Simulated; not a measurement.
**EuPtSi3 (I4mm): equation of state**

One table from this session's results is given with a row withheld; the runs are named, their logs left out.

Program: an electronic-structure code. Level of theory: DFT PBE+U (U_eff = 6 eV on Eu 4f), scalar-relativistic, plane waves, PAW. These are calculated values, not measurements.

These runs use a low cutoff (300 eV) and a coarse mesh on purpose, to show what cheap settings give: their numbers aren't properties of the material.

## The system as given

Symmetry: I4mm, No. 107, tetragonal system. Conventional cell: a = 4.287 Å, b = 4.287 Å, c = 10.054 Å, α = 90.00°, β = 90.00°, γ = 90.00°. Eu (site symmetry 4mm) has 12 Si at 3.18 to 3.38 Å and 5 Pt at 3.38 to 3.53 Å as nearest neighbours. Si (site symmetry 2mm) has 2 Pt at 2.42 Å and 2 Si at 2.59 Å and 4 Eu at 3.23 to 3.38 Å as nearest neighbours. Around Si (site symmetry 4mm) lie 1 Pt at 2.46 Å and 4 Si at 2.59 Å and 4 Eu at 3.18 Å. Pt (site symmetry 4mm) has 5 Si at 2.42 to 2.46 Å as nearest neighbours.

Coordinates:

```
Eu Si Pt
1.0
     4.28696    0.00000    0.00000
     0.00000    4.28696    0.00000
     0.00000    0.00000   10.05419
Eu Si Pt
2 6 2
Direct
  0.00000 0.00000 0.57694
  0.50000 0.50000 0.07694
  0.00000 0.50000 0.33721
  0.50000 0.00000 0.33721
  0.00000 0.00000 0.98110
  0.50000 0.00000 0.83721
  0.00000 0.50000 0.83721
  0.50000 0.50000 0.48110
  0.00000 0.00000 0.22535
  0.50000 0.50000 0.72535
```

This cell comes from an earlier session at PBE+U (U_eff = 6 eV on Eu 4f): 18.478 Å³/atom at -0.01 GPa, on a 4×4×2 mesh. The large moments point both ways and cancel.

Volume factors to run: 0.980, 1.020, 0.960, 1.040.

Set-up of the first run:

Contents of input.yaml:

```yaml
crystal:
  lattice:
    - [4.2581882066, 0.0, 0.0]
    - [0.0, 4.2581882066, 0.0]
    - [0.0, 0.0, 9.9867125914]
  atoms:
    - { symbol: Eu, position: [0.0, 0.0, 0.5769399036], spin: 7.57 }
    - { symbol: Si, position: [0.0, 0.5, 0.3372078602] }
    - { symbol: Si, position: [0.5, 0.0, 0.3372078602] }
    - { symbol: Si, position: [0.0, 0.0, 0.9810954701] }
    - { symbol: Pt, position: [0.0, 0.0, 0.2253459398] }
    - { symbol: Eu, position: [0.5, 0.5, 1.0769398443], spin: -7.57 }
    - { symbol: Si, position: [0.5, 1.0, 0.8372078569] }
    - { symbol: Si, position: [1.0, 0.5, 0.8372078569] }
    - { symbol: Si, position: [0.5, 0.5, 1.481095474] }
    - { symbol: Pt, position: [0.5, 0.5, 0.7253459333] }
basis:
  ecutwfc: 300
  ecutrho_ratio: 4
kpoints:
  mp_grid: { grid: [4, 4, 2] }
hamiltonian:
  xc: pbe
  hubbard:
    sites:
      - { species: Eu, l: f, u_eff: 6.0, starting_ns: start.occupation_matrices }
    ns_hold: { iters: 6 }
scf:
  occupations: { method: gaussian, width: 0.05 }
  lower_state_search: "off"
output:
  forces: true
  stress: true
  eigenvalues: true
  populations: true
magnetization:
  spin_polarized: true
relax:
  f_tol: 0.01
  max_steps: 40
  cell: { stress_tol: 0.1, fix: [volume] }
```

The open shells start from the occupation matrices of the run at the neighbouring geometry (file start.occupation_matrices).

The run is started by

```
$ dft run input.yaml --threads 4 --pin off --max-ram 10240MiB --backend cpu --events-out ev --progress --plain --runs-dir out
```

Among the steps run: Scaling the volume by 0.980; At 1.020 of the relaxed volume; Scaling the volume by 0.960; Scaling the volume by 1.040.

One of the session's tables, all rows but one given; the rest of the session is left out.

It belongs to the step «Energy and pressure against volume». 

| volume (Å³/atom) | energy (meV/atom) | pressure (GPa) | moment of atom 1 (μB) |
| --- | --- | --- | --- |
| 17.739 | 9.25 | 4.58 | 6.87 |
| 18.108 | 3.29 | 2.15 | 6.88 |
| 18.478 | 0.00 | -0.01 | 6.89 |
| 18.847 | ? | ? | ? |
| 19.217 | 8.61 | -3.63 | 6.90 |

Q: Estimate the row for volume (Å³/atom) = 18.847 from the others.

Worked estimate for «energy (meV/atom)». A straight line through the neighbours (18.478, 0.00) and (19.217, 8.61) gives 0.00 + (8.61 − 0.00) × (18.847 − 18.478) / (19.217 − 18.478) = 4.30; a parabola fitted to 3 rows on both sides gives 1.77.

As computed: energy (meV/atom): 1.26; pressure (GPa): -1.92; moment of atom 1 (μB): 6.89. In «energy (meV/atom)» the line misses by +3.04 and the parabola by +0.51.

Caveats from the session: Warnings in the runs' records: cutoff below recommended, filled band counts differ across k points, stability check not made, anti translation declined.

Cost: 5 of the runs behind this (inputs of 10 atoms) took 18 to 34 s of wall time each (median 18 s), on 4 threads of AMD EPYC 9R14 (Zen 4). The hosts were shared with other jobs. The program was a development build.
